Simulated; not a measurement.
The calculation used DFT PBE, scalar-relativistic, plane waves, PAW. All cells share a 420 eV cutoff and Γ-centred k meshes spaced about 0.3 Å⁻¹ or finer (0.25 for metals, 2π included). No spin polarisation.

Structures of Li5Sn2, relaxed with PBE:

A.

```
Li Sn
1.0
     2.35866    1.36177    6.59303
    -2.35866    1.36177    6.59303
     0.00000   -2.72355    6.59303
Li Sn
5 2
Direct
  0.50000 0.50000 0.50000
  0.64558 0.64558 0.64558
  0.21410 0.21410 0.21410
  0.78590 0.78590 0.78590
  0.35442 0.35442 0.35442
  0.92618 0.92618 0.92618
  0.07382 0.07382 0.07382
```

B.

```
Li Sn
1.0
     5.53823    0.00000    0.00000
    -2.76911    4.79624    0.00000
     0.00000    0.00000    5.08377
Li Sn
5 2
Cartesian
  2.7691 0.0000 2.5419
  -1.3846 2.3981 2.5419
  1.3846 2.3981 2.5419
  0.0000 0.0000 3.8741
  0.0000 0.0000 1.2097
  0.0000 3.1975 0.0000
  2.7691 1.5987 0.0000
```

C.

```
Li Sn
1.0
    -3.38644    3.38644    3.19471
     3.38644   -3.38644    3.19471
     3.38644    3.38644   -3.19471
Li Sn
5 2
Direct
  0.15521 0.15521 0.54641
  0.60880 0.60880 0.45359
  0.15521 0.60880 0.00000
  0.60880 0.15521 0.00000
  0.70848 0.70848 0.00000
  0.13186 0.63186 0.50000
  0.63186 0.13186 0.50000
```

With PBE the energies per atom relative to A are: B +188 meV, C +143 meV.

Question: What do the differences become with r2SCAN (500 eV) at these PBE geometries?

Answer: The order stays A < C < B.

| cell | group | coarse PBE screen (meV/atom, to 10) | PBE, fine mesh (meV/atom) | r2SCAN at the PBE cell (meV/atom) | r2SCAN pressure (GPa) | gap PBE (eV) | gap r2SCAN (eV) |
| --- | --- | --- | --- | --- | --- | --- | --- |
| A | R-3m | 0 | 0 | 0 | -0.3 | 0.00 | 0.00 |
| B | P6/mmm | 190 | 188 | 232 | -0.3 | 0.00 | 0.00 |
| C | I4mm | 140 | 143 | 157 | -0.2 | 0.00 | 0.00 |

Energies count from A, gaps are read on the mesh, and pressure is positive in compression.

With atoms moved at random, A came back. B and C had no clear such test and can be saddle points.

Wall-clock times, where recorded: r2SCAN single point (3 runs, 7 atoms), 12 to 68 s each on one thread; PBE cell relaxation (3 runs, 7 atoms), 22 s to 3.8 min each on one thread; PBE phonon run, 11 min on 3 threads. They ran on Arm Neoverse V2. Launch command of the longest: `dft run input.yaml --threads 3 --pin off --max-ram 7680MiB --backend cpu --events-out ev --progress --plain --runs-dir out`. This isn't a like-for-like benchmark. The hosts were shared with other jobs. The program was a development build.
